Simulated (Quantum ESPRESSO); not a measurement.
CrN:

```
Cr N
1.0
     2.89625    0.00000    0.00000
    -1.44812    2.50822    0.00000
     0.00000    0.00000    2.82659
Cr N
1 1
Cartesian
  0.0000 0.0000 0.0000
  1.4481 0.8361 1.4133
```

The cell comes from a database or a generator and needn't be the stable form of this composition.

Base run:

| Property | Result |
| --- | --- |
| Program | Quantum ESPRESSO 7.5 |
| Functional | PBEsol |
| Potentials or basis | GBRV 1.5 PBEsol |
| Cutoff | 612 eV |
| Density cutoff | 4898 eV |
| k mesh | 7 × 7 × 7 |
| Occupations | gaussian, width 0.05 eV |
| Spin | collinear spin, ferromagnetic start |
| Starting moments | [3.0, 0.0] μB |
| Hubbard terms | Cr d U = 3 eV |

Its results: band gap on the k mesh none (metal or under the smearing width); pressure -14.2 GPa.

Question: The run is repeated on the same cell with these changes: spin from collinear spin, ferromagnetic start to no spin polarisation; magnetic state asked for from fm to nm. What comes out?

Answer: Band gap on the k mesh none (metal or under the smearing width); pressure -58.0 GPa.

Caveats: a cell with one magnetic atom can't hold antiferromagnetic order, which such compounds often take (some runs); the pressure on the cell as given is tens of GPa (some runs); U without spin polarisation on a metal has little footing (some runs).

Of two timed runs behind this (PBEsol+U single point; inputs of 2 atoms), the shorter needed 10 s of wall time and the longer 21 s, on 2 MPI ranks of Intel Xeon at 2.7 GHz. Launch command of the longer: `OMP_NUM_THREADS=1 mpirun -n 2 pw.x -nk 2 -in pw.in > pw.out`. The hosts were shared with other jobs, which can slow a run.
